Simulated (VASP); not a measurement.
Crystal: BiB2As.

```
As Bi B
1.0
     1.81775    1.04948    5.96274
    -1.81775    1.04948    5.96274
     0.00000   -2.09896    5.96274
As Bi B
1 1 2
Direct
  0.00191 0.00191 0.00191
  0.49922 0.49922 0.49922
  0.63266 0.63266 0.63266
  0.11620 0.11620 0.11620
```

The cell was built by a generator and needn't be a form met in nature.

Base run:

- Program: VASP 6.6.1
- Functional: PBE
- Potentials or basis: VASP PAW PBE potentials, release 64 (As, Bi_d, B)
- Cutoff: 520 eV
- k mesh: 6 × 6 × 6
- Occupations: gaussian, width 0.01 eV
- Spin: no spin polarisation

Its results: band gap on the k mesh 0.37 eV, indirect (least direct gap 0.54 eV); pressure 1.7 GPa; largest force 0.108 eV/Å.

Q: The run is repeated on the same cell with these changes: functional from PBE to r2SCAN; further incar settings from ALGO = Normal; EDIFF = 1e-07; NBANDS = 21 to ALGO = Normal; EDIFF = 1e-06; NBANDS = 21. What comes out?

A: Band gap on the k mesh 0.47 eV, indirect (least direct gap 0.66 eV); pressure -0.1 GPa; largest force 0.025 eV/Å.

Caveats: spin-orbit coupling is left out, which as a rule narrows the gap of such compounds by several tenths of an eV; the PAW data sets were made with another functional, which shifts forces and pressure a little (some runs).

A k mesh can miss the band edges.

Not every run made on this cell is shown here.

Wall times with 4 atoms in the input: PBE single point, 61 s; r2SCAN single point, 3.5 min. They ran on one MPI rank of Intel Xeon Platinum 8488C (Sapphire Rapids). Launch command: `mpirun -np 1 vasp_std > vasp.out`. Each time covers all that its run computed. The hosts were shared, so the times are rough.
